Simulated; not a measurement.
The guess for Si4W was proposed by analogy with related compounds (Ccce, No. 68). Its size is a guess.

```
Si W
1.0
     2.76500   -4.90000    0.00000
     2.76500    4.90000    0.00000
     0.00000    0.00000    5.50000
Si W
8 2
Direct
  0.54800 0.79800 0.16100
  0.45200 0.20200 0.16100
  0.20200 0.45200 0.83900
  0.79800 0.54800 0.83900
  0.04800 0.29800 0.33900
  0.70200 0.95200 0.66100
  0.95200 0.70200 0.33900
  0.29800 0.04800 0.66100
  0.00000 0.00000 0.00000
  0.50000 0.50000 0.50000
```

Method: DFT PBE, scalar-relativistic, plane waves, PAW. Cutoff 420 eV, Gaussian smearing, Γ-centred meshes. Cell and atoms relax first on a coarse mesh, the cell is then made exact in the group found at 0.06 to 0.08 Å, and last on a converged mesh; the steps can't lower the symmetry of their start. No spin polarisation.

A guess keeps its type if space group and coordination stay and the shape of the cell changes little (axis ratios within about 15 %, angles within 6°); the volume may change.

Problem. Will the relaxed cell still be of the starting type?

Solution. It doesn't keep its type. The symmetry stays Ccce (No. 68). The volume per atom stays near 14.9 Å³. The shortest distance goes from 2.36 Å (Si–W) to 2.36 Å (Si–Si). Counting neighbours within 15 % of an atom's shortest distance, the start has Si 4, W 8 and the end Si 6, W 8. In detail, at the end Si has 2 Si at 2.36–2.42 Å, 2 Si at 2.57–2.62 Å, 2 W at 2.58–2.66 Å, 2 Si at 2.80–2.83 Å and 1 W at 3.06 Å; W is surrounded by 8 Si at 2.58–2.66 Å and 4 Si at 3.06 Å.

```xyz
10
Lattice="3.1522 -3.7831 0.0000 3.1522 3.7831 0.0000 0.0000 0.0000 6.2378" Properties=species:S:1:pos:R:3 pbc="T T T"
Si    3.9881    0.9735    0.8768
Si    2.3162   -0.9735    0.8768
Si    2.3162    0.9735    5.3610
Si    3.9881   -0.9735    5.3610
Si    0.8359    0.9735    2.2421
Si    5.4684    0.9735    3.9957
Si    5.4684   -0.9735    2.2421
Si    0.8359   -0.9735    3.9957
W     0.0000    0.0000    0.0000
W     3.1522    0.0000    3.1189
```

Formation energies are uncorrected and refer to the elements' standard structures at the same level.

Problem. At what energy does it end?

Solution. +0.07 eV/atom. A positive value: parting into the elements would lower its energy.

The last run used a 6×6×6 mesh for its 10-atom cell and Gaussian smearing of 0.10 eV. These runs have no spin–orbit coupling, which can matter for W. A later test with randomly moved atoms came back to the same energy, though modes that don't fit the test's cell weren't probed.

Run times: of two of the runs behind this (PBE cell relaxation; inputs of 10 atoms), the shorter took 59 s of wall time and the longer 97 s, on one thread of Arm Neoverse V2. Launch command: `dft run input.yaml --threads 1 --pin off --max-ram 2560MiB --backend cpu --events-out ev --progress --plain --runs-dir out`. The hosts were shared with other jobs. The program was a development build.
